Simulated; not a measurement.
Level of theory: DFT PBE, scalar-relativistic, plane waves, PAW. Cutoff 420 eV, Γ-centred meshes of about 0.25 Å⁻¹ or finer for metals and 0.3 Å⁻¹ for insulators (2π included), Gaussian smearing. No spin polarisation.

These are static total energies at zero pressure.

Two relaxed structures of Ge3As2:

A.

```yaml
crystal:
  lattice:
    - [3.80411, 0.00000, 0.00000]
    - [-1.90205, 3.29445, 0.00000]
    - [0.00000, 0.00000, 18.73866]
  atoms:
    - { symbol: Ge, position: [0.00000, 0.00000, 0.00000] }
    - { symbol: Ge, position: [0.00000, 0.00000, 0.50000] }
    - { symbol: Ge, position: [0.00000, 0.00000, 0.17392] }
    - { symbol: Ge, position: [0.00000, 0.00000, 0.32608] }
    - { symbol: Ge, position: [0.00000, 0.00000, 0.82608] }
    - { symbol: Ge, position: [0.00000, 0.00000, 0.67392] }
    - { symbol: As, position: [0.33333, 0.66667, 0.09983] }
    - { symbol: As, position: [0.33333, 0.66667, 0.40016] }
    - { symbol: As, position: [0.66667, 0.33333, 0.90016] }
    - { symbol: As, position: [0.66667, 0.33333, 0.59984] }
```

B.

```yaml
crystal:
  lattice:
    - [5.13087, 0.00000, 0.00000]
    - [0.00000, 3.76765, 0.00000]
    - [-1.53503, 0.00000, 5.87104]
  atoms:
    - { symbol: Ge, position: [0.21341, 0.50000, 0.12658] }
    - { symbol: Ge, position: [0.04797, 0.00000, 0.37488] }
    - { symbol: Ge, position: [0.55004, 0.00000, 0.11777] }
    - { symbol: As, position: [0.91917, 0.50000, 0.71773] }
    - { symbol: As, position: [0.58197, 0.00000, 0.71183] }
```

**Question.** Which form is favoured at zero pressure, and by what margin per atom?

**Answer.** B is lower, by 41 meV/atom. A has space group P6_3/mmc (No. 194), 23.5 Å³/atom and no gap on its mesh; B has space group Pm (No. 6), 22.7 Å³/atom and no gap. Counting As atoms around Ge (those within 1.25 times the shortest such distance or 1.15 times the sum of covalent radii; a plus sign parts nearer from farther groups; the shortest distance is added where it is long for a bond; a slash parts the counts of unlike sites), A has Ge 3/6 from 2.9 Å and B has Ge 1/3+1 from 3.0 Å. B holds Ge–Ge nets (shortest 2.57 Å) and As–As chains (shortest 2.55 Å); in A the shortest Ge–Ge distance is 2.85 Å, near bonding range too and the shortest As–As distance is 3.80 Å. The denser one is the lower, and pressure would at first widen the difference. Even the lower one lies +0.15 eV/atom against the reference forms of the elements (uncorrected), so neither is stable at this level. In A, Ge on a site of symmetry -3m is surrounded by 6 As at 2.89 Å, 2 Ge at 3.26 Å and 6 Ge at 3.80 Å; Ge on a site of symmetry 3m has 3 As at 2.60 Å, 1 Ge at 2.85 Å and 1 Ge at 3.26 Å; around As lie 3 Ge at 2.60 Å and 3 Ge at 2.89 Å. In B, Ge on its first site has 1 As at 2.56 Å and 4 Ge at 2.57–2.68 Å; Ge on its second site has 3 Ge at 2.64–2.68 Å, 3 As at 2.98–3.00 Å, 1 Ge at 3.33 Å and 1 As at 3.52 Å; around As on its first site lie 2 As at 2.55 Å, 1 Ge at 2.56 Å and 2 Ge at 3.00 Å; 2 more sites not described. Both come from trial cells of a structure search, whose lowest cell (Imm2, 23.0 Å³/atom) lies 28 meV/atom below the lower of the two.

Cells relaxed within their symmetry can be saddle points. Some types were kept out of the candidates beforehand, so the set may lack a known form.

Timing: 3 of the runs behind this (PBE cell relaxation; inputs of 5 to 10 atoms) took 5.3 to 8.4 min of wall time each, on one thread of AMD EPYC 7R43 (Zen 3). Launch command: `dft run input.yaml --threads 1 --pin off --max-ram 2560MiB --backend cpu --events-out ev --progress --plain --runs-dir out`. The hosts were shared, and the program was a development build.
